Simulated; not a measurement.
Method: DFT PBE, scalar-relativistic, plane waves, PAW. All cells share a 420 eV cutoff and Γ-centred k meshes spaced at most about 0.3 Å⁻¹ (about 0.25 or finer for metals, 2π included). No spin polarisation.

Each guess is relaxed in cell and atoms at zero pressure, on a coarse mesh first where it starts far from rest and then on a converged one. The steps can't lower the symmetry of the start, but it can rise. Energies are static (0 K, no zero-point motion).

Two unrelaxed guesses for SnS4:

A.

```xyz
5
Lattice="1.5700 0.9064 12.3528 -1.5700 0.9064 12.3528 0.0000 -1.8128 12.3528" Properties=species:S:1:pos:R:3 pbc="T T T"
Sn    0.0000    0.0000    0.0000
S     0.0000    0.0000   22.1150
S     0.0000    0.0000    7.3650
S     0.0000    0.0000   29.6935
S     0.0000    0.0000   14.9435
```

B.

```xyz
5
Lattice="-3.0855 3.0855 3.0855 3.0855 -3.0855 3.0855 3.0855 3.0855 -3.0855" Properties=species:S:1:pos:R:3 pbc="T T T"
Sn    0.0000    0.0000    0.0000
S     1.5428    1.5428    1.5428
S    -1.5428    1.5428    1.5428
S     1.5428    1.5428   -1.5428
S     1.5428   -1.5428    1.5428
```

Question: Where do they end, and which end is lower?

Answer: A ends lower, by 0.66 eV/atom. A: R-3m at 21.1 Å³/atom → R-3m at 26.7 Å³/atom; B: Im-3m at 23.5 Å³/atom → Im-3m at 23.2 Å³/atom. Counting S atoms around Sn (those within 1.25 times the shortest such distance or 1.15 times the sum of covalent radii, 1.27 where that leaves under three), the end of A has Sn 6 and the end of B has Sn 8. The end of A holds S–S nets (shortest 2.28 Å); in the end of B the shortest S–S distance is 3.07 Å. End of A. Conventional cell: a = 3.787 Å, c = 32.214 Å. Sn has 6 S at 2.62 Å; S on its first site has 3 Sn at 2.62 Å; around S on its second site lie 3 S at 2.28 Å. End of B. Conventional cell: a = 6.146 Å. Sn is surrounded by 8 S at 2.66 Å; around S lie 2 Sn at 2.66 Å and 6 S at 3.07 Å.

Ends held by symmetry can be saddle points. Even the lowest of the cells shown lies +0.04 eV/atom against the elements. No dispersion correction is applied, so the spacing and binding between layers, chains or molecules are poorly described (R-3m), and this can change margins and order among such cells. Some types were kept out of the candidates beforehand, so the set may lack a known form.
